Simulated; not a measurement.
Density of states of a TaAl3 cell (elements on a hcp lattice, relaxed), per eV and atom, broadened by Gaussian smearing of width 0.1 eV and averaged over bins of 0.4 eV, from 8 eV under the Fermi level at most up to where the solved bands end.

The calculation used DFT PBE, scalar-relativistic, plane waves, PAW.

Cutoff 420 eV; k points 7×7×4 on the computed 16-atom cell (Γ-centred); Gaussian smearing, width 0.10 eV; no spin polarisation.

```
Al Ta
1.0
     2.88929   -5.00739    0.00112
     2.88867    5.00703   -0.00363
    -0.00415   -0.00464    9.24181
Al Ta
12 4
Direct
  0.33007 0.16485 0.12908
  0.32871 0.16247 0.62641
  0.83106 0.16729 0.62242
  0.33034 0.66797 0.12915
  0.32863 0.66943 0.62653
  0.83309 0.66804 0.12917
  0.83567 0.66947 0.62651
  0.66045 0.33735 0.86959
  0.17177 0.33725 0.86950
  0.66036 0.82581 0.86960
  0.16441 0.83351 0.38186
  0.16440 0.83375 0.87713
  0.83112 0.16708 0.10530
  0.66143 0.33658 0.37588
  0.17043 0.33657 0.37585
  0.66147 0.82755 0.37606
```

```tsv
E − E_F (eV)	total	Al 3p	Ta 5d	Al 3s	Ta 6s
-7.85	0.132	0.071	0.006	0.043	0.009
-7.45	0.241	0.134	0.013	0.076	0.014
-7.05	0.223	0.123	0.014	0.069	0.013
-6.65	0.203	0.109	0.018	0.060	0.012
-6.25	0.271	0.151	0.022	0.080	0.014
-5.85	0.305	0.161	0.036	0.084	0.018
-5.45	0.212	0.107	0.029	0.057	0.015
-5.05	0.401	0.208	0.061	0.100	0.025
-4.65	0.323	0.162	0.062	0.073	0.020
-4.25	0.317	0.144	0.077	0.070	0.020
-3.85	0.420	0.189	0.117	0.083	0.024
-3.45	0.496	0.238	0.150	0.079	0.021
-3.05	0.446	0.214	0.157	0.052	0.016
-2.65	0.625	0.286	0.257	0.054	0.017
-2.25	0.512	0.235	0.209	0.045	0.013
-1.85	0.497	0.195	0.226	0.051	0.013
-1.45	0.613	0.199	0.319	0.061	0.017
-1.05	0.569	0.171	0.318	0.048	0.013
-0.65	0.631	0.225	0.311	0.061	0.010
-0.25	0.453	0.160	0.208	0.055	0.009
0.15	0.527	0.177	0.218	0.089	0.014
0.55	0.469	0.167	0.182	0.078	0.014
```

The columns after the total are the largest Löwdin projections on the valence shells of the potentials, so they needn't add up, and the weight of a shell that a potential lacks goes to other orbitals. The cell has no gap on the mesh.

Spin-orbit coupling is left out, which matters for the bands of heavy elements.

Cost: 2 runs of about 8.4 core-minutes in all (earlier runs that led there not counted), on Arm Neoverse V1 (shared hosts).